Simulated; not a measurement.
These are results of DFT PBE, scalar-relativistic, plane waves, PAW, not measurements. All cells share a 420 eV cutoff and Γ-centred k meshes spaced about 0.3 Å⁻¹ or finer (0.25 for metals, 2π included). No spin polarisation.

A search over trial structures of Zr4ScCu gave this relaxed cell.

```xyz
6
Lattice="3.2264 0.0000 0.0000 -1.6132 2.7942 0.0000 0.0000 0.0000 14.5933" Properties=species:S:1:pos:R:3 pbc="T T T"
Zr    1.6132    0.9314   11.9153
Zr    1.6132    0.9314    5.1847
Zr    0.0000    1.8628    9.4086
Zr    0.0000    1.8628    2.6780
Sc    0.0000    0.0000    0.0000
Cu    0.0000    0.0000    7.2967
```

Wave vectors count in units of this cell's reciprocal vectors.

**Question.** Is it a true minimum?

**Answer.** No. The phonons on a 3×3×1 q mesh of the computed 6-atom cell go imaginary, to 65i cm⁻¹ at q = (0.00, 0.33, 0.00). (Phonon run: 12×12×2 k mesh, Gaussian smearing of 0.10 eV.) With atoms moved at random and symmetry off, it falls by 24 meV/atom into P2_1/m (No. 11). Conventional cell: a = 5.605 Å, b = 3.256 Å, c = 14.381 Å, β = 90.1°. Zr on its first site has 9 Zr at 2.97–3.40 Å and 3 Sc at 3.27–3.36 Å; around Zr on its second site lie 9 Zr at 3.05–3.40 Å and 3 Sc at 3.20–3.21 Å; Sc has 6 Sc at 3.20–3.29 Å and 6 Zr at 3.20–3.36 Å; Cu is surrounded by 2 Cu at 2.56 Å and 6 Zr at 2.73–2.87 Å; 2 more sites not described.

```cif
data_structure
_symmetry_space_group_name_H-M 'P2_1/m'
_symmetry_Int_Tables_number 11
_cell_length_a 5.6054
_cell_length_b 3.2557
_cell_length_c 14.3811
_cell_angle_alpha 90.000
_cell_angle_beta 90.077
_cell_angle_gamma 90.000
_cell_volume 262.45
loop_
_atom_site_label
_atom_site_type_symbol
_atom_site_symmetry_multiplicity
_atom_site_Wyckoff_symbol
_atom_site_fract_x
_atom_site_fract_y
_atom_site_fract_z
_atom_site_occupancy
Zr1 Zr 2 e 0.55916 0.25000 0.30785 1
Zr2 Zr 2 e 0.08997 0.75000 0.32065 1
Zr3 Zr 2 e 0.59087 0.25000 0.87685 1
Zr4 Zr 2 e 0.08435 0.75000 0.84511 1
Sc1 Sc 2 e 0.25459 0.25000 0.50135 1
Cu1 Cu 2 e 0.17514 0.25000 0.99320 1
```

The cell is a metal run without spin; a magnetic state may lie lower. Phonons of metals hang on the k mesh and the smearing.

Wall time of the runs, where recorded: PBE cell relaxation (2 runs, 6 to 12 atoms), 2 to 9.5 min each on one thread; PBE phonon run, 27 min on 3 threads. They ran on Arm Neoverse N1. Launch command of the longest: `dft run input.yaml --threads 3 --pin off --max-ram 7680MiB --backend cpu --events-out ev --progress --plain --runs-dir out`. This isn't a like-for-like benchmark. The hosts were shared, so the times are rough. The program was a development build.
